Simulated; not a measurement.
**A relaxed cell of Be$_{2}$CdS$_{4}$ against its rivals**

Atoms and cell were relaxed at zero pressure (-12.1 % in volume from the start). The relaxed cell:

```yaml
crystal:
  lattice:
    - [0.37272, 4.61498, 0.53300]
    - [6.01776, 0.37197, -0.23040]
    - [3.41421, 1.99447, -4.42189]
  atoms:
    - { symbol: S, position: [0.32677, 0.32529, 0.70005] }
    - { symbol: S, position: [0.65190, 0.13293, 0.25584] }
    - { symbol: S, position: [0.87464, 0.85454, 0.85393] }
    - { symbol: S, position: [0.09519, 0.53984, 0.36458] }
    - { symbol: Cd, position: [0.43025, 0.64662, 0.82557] }
    - { symbol: Be, position: [0.76123, 0.22805, 0.50415] }
    - { symbol: Be, position: [0.97454, 0.98557, 0.07416] }
```

Space group P1 (No. 1); conventional cell a = 4.661 Å, b = 5.194 Å, c = 5.932 Å, α = 65.29°, β = 72.92°, γ = 79.81°.

Computed with plane-wave PAW DFT: r2SCAN, 500 eV cutoff, 4×4×4 mesh shifted by (0, 0, 0.5) steps, cold occupations of width 0.018 eV. Spin: none; no U, no spin-orbit coupling.

Problem. What is its formation energy?

Solution. -0.715 eV an atom at 0 K against the elements' lowest computed crystals and the free molecules of gases, with no empirical correction.

Problem. Does it lie on the convex hull?

Solution. Among the phases that we computed and relaxed alike, the lowest mixture with other formulas is 14 % S + 57 % BeS + 29 % CdS (shares of atoms). The cell lies 214 meV an atom above it, so it would gain by splitting into them.

The start was: a known structure type with other elements put in, at an estimated volume. An invented cell need not be a known compound.

Caveats: differences under 20 meV an atom lie within the error of meshes and cutoff; the k mesh is coarse if the cell is a metal; the relaxation keeps the start's symmetry, so a distorted cell may lie lower.

The run behind this (7 atoms in its input) took 5.7 min (wall time) on 2 threads of Arm Neoverse V1. The command was `dft run input.yaml --threads 2 --pin off --max-ram 3584MiB --backend cpu --events-out ev --progress --plain --runs-dir out`. The host was shared, so the time is rough. The program was a development build.
